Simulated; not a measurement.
**Lattice vibrations of LiCu2P2 at Γ**

The calculation used an electronic-structure code, DFT PBE, scalar-relativistic, plane waves, PAW. Plane waves to 420 eV; Γ-centred k mesh 14×14×14; Fermi-Dirac smearing of 0.15 eV. No spin polarisation. Phonons by linear response, acoustic sum rule imposed.

The cell, relaxed at this level:
```yaml
crystal:
  lattice:
    - [-1.95080, 1.95080, 4.76456]
    - [1.95080, -1.95080, 4.76456]
    - [1.95080, 1.95080, -4.76456]
  atoms:
    - { symbol: Li, position: [0.00000, 0.00000, 0.00000] }
    - { symbol: Cu, position: [0.75000, 0.25000, 0.50000] }
    - { symbol: Cu, position: [0.25000, 0.75000, 0.50000] }
    - { symbol: P, position: [0.61335, 0.61335, 0.00000] }
    - { symbol: P, position: [0.38665, 0.38665, 0.00000] }
```

It comes from a database structure that was distorted and then relaxed. In a metal, frequencies depend on the k mesh and the smearing, soft modes most.

Optical modes at Γ:
```csv
frequency (cm⁻¹),degeneracy
88,2
114,1
131,2
167,1
245,2
249,1
285,2
499,1
```

All 12 optical modes at Γ are real: no displacement of atoms at fixed cell lowers the energy to second order. Strains and modes at other wave vectors aren't tested by this run.

Run time: the PBE phonon run behind this took 9.4 min of wall time on one thread of Intel Xeon 6975P-C (Granite Rapids), with a peak memory of 1.7 GiB. Launch command: `dft run input.yaml --threads 1 --pin off --max-ram 2560MiB --backend cpu --events-out ev --progress --plain --runs-dir out`. The host was shared, and the program was a development build.
